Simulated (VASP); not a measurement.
# SiO₂: convergence, equation of state

SiO₂, P6_222 (no. 180), 9 atoms in the cell. PBE; PAW potentials Si, O (PBE set). VASP 6.6.1.

Wanted: equilibrium volume within 0.05 %; bulk modulus within 0.4 %.

What the run is for: equation of state.

Caution: the series after EDIFF ran at its loose choice, so their scatter is partly unfinished convergence.

The series start from Plane-wave cutoff (eV): 520; k-point mesh: 5 × 5 × 4; Volumes: 5 from 0.92 to 1.08; Precision mode (PREC): Accurate; Electronic threshold (eV): 1e-6; Aspherical gradient terms in the spheres (LASPH): yes; Start of each volume: each volume from scratch. Each series keeps the choices made before it, and each single choice may use up half of a tolerance. Times cover all steps of a run.

## Plane-wave cutoff (eV)

| Plane-wave cutoff (eV) | Equilibrium volume (Å³/atom) | Bulk modulus (GPa) | Time (s) |
|---|---|---|---|
| 320 | 13.94 | 161.3 | 30 |
| 400 | 14.05 | 173.7 | 46 |
| 460 | 14.05 | 173.6 | 46 |
| 520 | 14.06 | 173.6 | 58 |
| 600 | 14.05 | 173.7 | 68 |
| 700 | 14.05 | 173.9 | 100 |
| 840 (reference) | 14.04 | 173.6 | 125 |

Chosen: 700, the loosest value from which every tighter one stays within half of the tolerance.

## k-point mesh

| k-point mesh | Equilibrium volume (Å³/atom) | Bulk modulus (GPa) | Time (s) |
|---|---|---|---|
| 2 × 2 × 2 | 14.05 | 174.5 | 35 |
| 3 × 3 × 2 | 14.05 | 173.3 | 45 |
| 3 × 3 × 3 | 14.05 | 173.5 | 45 |
| 4 × 4 × 3 | 14.05 | 173.8 | 63 |
| 5 × 5 × 4 | 14.05 | 173.9 | 100 |
| 6 × 6 × 5 | 14.05 | 173.7 | 134 |
| 8 × 8 × 6 (reference) | 14.05 | 173.7 | 230 |

Chosen: 3 × 3 × 3.

## Volumes

| Volumes | Equilibrium volume (Å³/atom) | Bulk modulus (GPa) | Time (s) |
|---|---|---|---|
| 5 from 0.88 to 1.12 | 14.05 | 173.7 | 46 |
| 5 from 0.92 to 1.08 | 14.05 | 173.5 | 45 |
| 7 from 0.91 to 1.09 (reference) | 14.05 | 173.9 | 60 |

Chosen: 7 from 0.91 to 1.09; the one before it in the list is off by more than half of the tolerance.

## Precision mode (PREC)

| Precision mode (PREC) | Equilibrium volume (Å³/atom) | Bulk modulus (GPa) | Time (s) |
|---|---|---|---|
| SingleN | 14.04 | 174.8 | 28 |
| Normal | 14.05 | 173.9 | 34 |
| Accurate (reference) | 14.05 | 173.9 | 60 |

Chosen: Normal.

## Electronic threshold (eV)

| Electronic threshold (eV) | Equilibrium volume (Å³/atom) | Bulk modulus (GPa) | Time (s) |
|---|---|---|---|
| 0.001 | 14.05 | 173.9 | 27 |
| 0.0001 | 14.05 | 173.9 | 29 |
| 1e-5 | 14.05 | 173.9 | 31 |
| 1e-6 | 14.05 | 173.9 | 34 |
| 1e-7 (reference) | 14.05 | 173.9 | 35 |

Chosen: 0.001.

## Aspherical gradient terms in the spheres (LASPH)

| Aspherical gradient terms in the spheres (LASPH) | Equilibrium volume (Å³/atom) | Bulk modulus (GPa) | Time (s) |
|---|---|---|---|
| yes | 14.05 | 173.9 | 27 |
| no | 14.04 | 174.1 | 23 |

Chosen: yes; no other choice that stays within half of the tolerance saves 30 % of the time.

## Start of each volume

| Start of each volume | Equilibrium volume (Å³/atom) | Bulk modulus (GPa) | Time (s) |
|---|---|---|---|
| each volume from scratch | 14.05 | 173.9 | 27 |
| orbitals of the volume before (WAVECAR) | 14.05 | 173.8 | 16 |

Chosen: orbitals of the volume before (WAVECAR), the fastest of those that stay within half of the tolerance.

## All choices together

| Input | Equilibrium volume (Å³/atom) | Bulk modulus (GPa) | Time (s) |
|---|---|---|---|
| the program's defaults (naive) | 14.04 | 171.9 | 9.3 |
| chosen settings | 14.05 | 173.8 | 16 |
| reference settings throughout | 14.04 | 173.6 | 344 |

The tolerance is met.

## The input

INCAR:
```
SYSTEM = SiO2
GGA      = PE             ! functional
ISMEAR   = 0              ! smearing method
SIGMA    = 0.03           ! smearing width, eV
LWAVE    = .TRUE.         ! write WAVECAR
LCHARG   = .FALSE.        ! write CHGCAR
ISIF     = 2              ! what is computed and relaxed
NSW      = 0              ! ionic steps
PREC     = Normal         ! precision mode
LASPH    = .TRUE.         ! aspherical terms in the spheres
LREAL    = .FALSE.        ! projectors in reciprocal space
ALGO     = Normal         ! electronic algorithm
EDIFF    = 0.001          ! SCF threshold, eV
NELM     = 120            ! most SCF steps
GGA_COMPAT= .FALSE.      
ENCUT    = 700            ! plane-wave cutoff, eV
EFERMI   = MIDGAP       
KPAR     = 2             
```

KPOINTS:
```
Automatic mesh
0
Gamma
  3 3 3
  0 0 0
```

POSCAR.step1:
```
SiO2
1.0
    4.9044587321      0.0000000000      0.0000000000
   -2.4522293660      4.2473858538      0.0000000000
    0.0000000000      0.0000000000      5.3690345726
Si O
3 6
Direct
    0.5000000000      0.0000000000      0.0000000000
    0.5000000000      0.5000000000      0.3333333333
    0.0000000000      0.5000000000      0.6666666667
    0.4172565700      0.2086282850      0.1666666667
    0.7913717150      0.2086282850      0.8333333333
    0.2086282850      0.4172565700      0.5000000000
    0.5827434300      0.7913717150      0.1666666667
    0.2086282850      0.7913717150      0.8333333333
    0.7913717150      0.5827434300      0.5000000000
```

POSCAR.step2:
```
SiO2
1.0
    4.9577722430      0.0000000000      0.0000000000
   -2.4788861215      4.2935567086      0.0000000000
    0.0000000000      0.0000000000      5.4273982166
Si O
3 6
Direct
    0.5000000000      0.0000000000      0.0000000000
    0.5000000000      0.5000000000      0.3333333333
    0.0000000000      0.5000000000      0.6666666667
    0.4172565700      0.2086282850      0.1666666667
    0.7913717150      0.2086282850      0.8333333333
    0.2086282850      0.4172565700      0.5000000000
    0.5827434300      0.7913717150      0.1666666667
    0.2086282850      0.7913717150      0.8333333333
    0.7913717150      0.5827434300      0.5000000000
```

POSCAR.step3:
```
SiO2
1.0
    5.0099631546      0.0000000000      0.0000000000
   -2.5049815772      4.3387553639      0.0000000000
    0.0000000000      0.0000000000      5.4845329227
Si O
3 6
Direct
    0.5000000000      0.0000000000      0.0000000000
    0.5000000000      0.5000000000      0.3333333333
    0.0000000000      0.5000000000      0.6666666667
    0.4172565700      0.2086282850      0.1666666667
    0.7913717150      0.2086282850      0.8333333333
    0.2086282850      0.4172565700      0.5000000000
    0.5827434300      0.7913717150      0.1666666667
    0.2086282850      0.7913717150      0.8333333333
    0.7913717150      0.5827434300      0.5000000000
```

POSCAR.step4:
```
SiO2
1.0
    5.0610887587      0.0000000000      0.0000000000
   -2.5305443793      4.3830314358      0.0000000000
    0.0000000000      0.0000000000      5.5405014100
Si O
3 6
Direct
    0.5000000000      0.0000000000      0.0000000000
    0.5000000000      0.5000000000      0.3333333333
    0.0000000000      0.5000000000      0.6666666667
    0.4172565700      0.2086282850      0.1666666667
    0.7913717150      0.2086282850      0.8333333333
    0.2086282850      0.4172565700      0.5000000000
    0.5827434300      0.7913717150      0.1666666667
    0.2086282850      0.7913717150      0.8333333333
    0.7913717150      0.5827434300      0.5000000000
```

POSCAR.step5:
```
SiO2
1.0
    5.1112018075      0.0000000000      0.0000000000
   -2.5556009037      4.4264306091      0.0000000000
    0.0000000000      0.0000000000      5.5953614274
Si O
3 6
Direct
    0.5000000000      0.0000000000      0.0000000000
    0.5000000000      0.5000000000      0.3333333333
    0.0000000000      0.5000000000      0.6666666667
    0.4172565700      0.2086282850      0.1666666667
    0.7913717150      0.2086282850      0.8333333333
    0.2086282850      0.4172565700      0.5000000000
    0.5827434300      0.7913717150      0.1666666667
    0.2086282850      0.7913717150      0.8333333333
    0.7913717150      0.5827434300      0.5000000000
```

POSCAR.step6:
```
SiO2
1.0
    5.1603509938      0.0000000000      0.0000000000
   -2.5801754968      4.4689950530      0.0000000000
    0.0000000000      0.0000000000      5.6491662803
Si O
3 6
Direct
    0.5000000000      0.0000000000      0.0000000000
    0.5000000000      0.5000000000      0.3333333333
    0.0000000000      0.5000000000      0.6666666667
    0.4172565700      0.2086282850      0.1666666667
    0.7913717150      0.2086282850      0.8333333333
    0.2086282850      0.4172565700      0.5000000000
    0.5827434300      0.7913717150      0.1666666667
    0.2086282850      0.7913717150      0.8333333333
    0.7913717150      0.5827434300      0.5000000000
```

POSCAR.step7:
```
SiO2
1.0
    5.2085813687      0.0000000000      0.0000000000
   -2.6042906843      4.5107637829      0.0000000000
    0.0000000000      0.0000000000      5.7019652871
Si O
3 6
Direct
    0.5000000000      0.0000000000      0.0000000000
    0.5000000000      0.5000000000      0.3333333333
    0.0000000000      0.5000000000      0.6666666667
    0.4172565700      0.2086282850      0.1666666667
    0.7913717150      0.2086282850      0.8333333333
    0.2086282850      0.4172565700      0.5000000000
    0.5827434300      0.7913717150      0.1666666667
    0.2086282850      0.7913717150      0.8333333333
    0.7913717150      0.5827434300      0.5000000000
```

Commands (each step's output is kept before the next begins):
```
cat potpaw_PBE.64/Si/POTCAR potpaw_PBE.64/O/POTCAR > POTCAR
cp POSCAR.step1 POSCAR
mpirun -np 4 vasp_std > vasp.out
cp POSCAR.step2 POSCAR
mpirun -np 4 vasp_std > vasp.out
cp POSCAR.step3 POSCAR
mpirun -np 4 vasp_std > vasp.out
cp POSCAR.step4 POSCAR
mpirun -np 4 vasp_std > vasp.out
cp POSCAR.step5 POSCAR
mpirun -np 4 vasp_std > vasp.out
cp POSCAR.step6 POSCAR
mpirun -np 4 vasp_std > vasp.out
cp POSCAR.step7 POSCAR
mpirun -np 4 vasp_std > vasp.out
```

Limits: Every volume keeps the cell's shape and the atoms' fractional positions, so the modulus is that of a clamped cell, stiffer than the relaxed one, above all in layered crystals.

The chosen input took VASP 6.6.1 16 s on 4 cores (AMD EPYC 9R45 (Zen 5)), a shared host.

## An input that fails: cutoff far too low, on coarse grids (PREC = Low)

It runs to its end, but against the unchanged starting input it is off by 2.3 % in the equilibrium volume, 55 % in the bulk modulus.

Changes against the starting input:
```
(all steps)
- PREC = Accurate
- NELM = 120
- ENCUT = 520
+ PREC = Low
+ NELM = 95
+ ENCUT = 240
```
